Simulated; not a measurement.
Here is an unrelaxed guess for InGa.

```cif
data_structure
_symmetry_space_group_name_H-M 'F-43m'
_symmetry_Int_Tables_number 216
_cell_length_a 5.8894
_cell_length_b 5.8894
_cell_length_c 5.8894
_cell_angle_alpha 90.000
_cell_angle_beta 90.000
_cell_angle_gamma 90.000
_cell_volume 204.28
loop_
_atom_site_label
_atom_site_type_symbol
_atom_site_symmetry_multiplicity
_atom_site_Wyckoff_symbol
_atom_site_fract_x
_atom_site_fract_y
_atom_site_fract_z
_atom_site_occupancy
In1 In 4 d 0.25000 0.25000 0.75000 1
Ga1 Ga 4 b 0.50000 0.00000 0.00000 1
```

Computed with DFT PBE, scalar-relativistic, plane waves, PAW. Plane waves to 420 eV, a k mesh through Γ of 6×6×6 on the computed 2-atom cell and Gaussian smearing (0.10 eV); no spin polarisation.

Energies over the elements count from the elements' standard structures at the same level, with no fitted energy shifts.

Task: What does a single point on this coarse mesh give?

Result: The pressure is 9.6 GPa (it wants to expand), the largest force is 0.00 eV/Å (symmetry fixes the atoms), and the energy is +0.49 eV/atom against the elements. The shortest distance is 2.55 Å.

Task: Is it a good guess?

Result: A fair one: relaxing gains about 0.16 eV/atom (the start's value is from the coarse mesh, so the gain is rough) in 9 ionic steps and ends at +0.34 eV/atom on the finer mesh. The symmetry stays F-43m (No. 216). The end has the zinc blende type. The volume per atom grows by 23.4 %, from 25.5 to 31.5 Å³. The shortest distance goes from 2.55 Å (In–Ga) to 2.74 Å (In–Ga). Conventional cell: a = 6.317 Å. In has 4 Ga at 2.74 Å; Ga is surrounded by 4 In at 2.74 Å.

The last run used a 16×16×16 mesh for its 2-atom cell and Gaussian smearing of 0.10 eV. The relaxation can't lower the symmetry of the start, and the grade says only how near the guess is to its own end. Symmetry constrained the relaxation, so the result can be a saddle point.

Wall times with 2 atoms in the input, where recorded: PBE single point, 0.61 s; PBE cell relaxation (2 runs), 3.3 to 20 s each. They ran on one thread of AMD EPYC 9R45 (Zen 5). Launch command: `dft run input.yaml --threads 1 --pin off --max-ram 2560MiB --backend cpu --events-out ev --progress --plain --runs-dir out`. The times give a sense of scale, and aren't a controlled comparison. The hosts were shared, and the program was a development build.
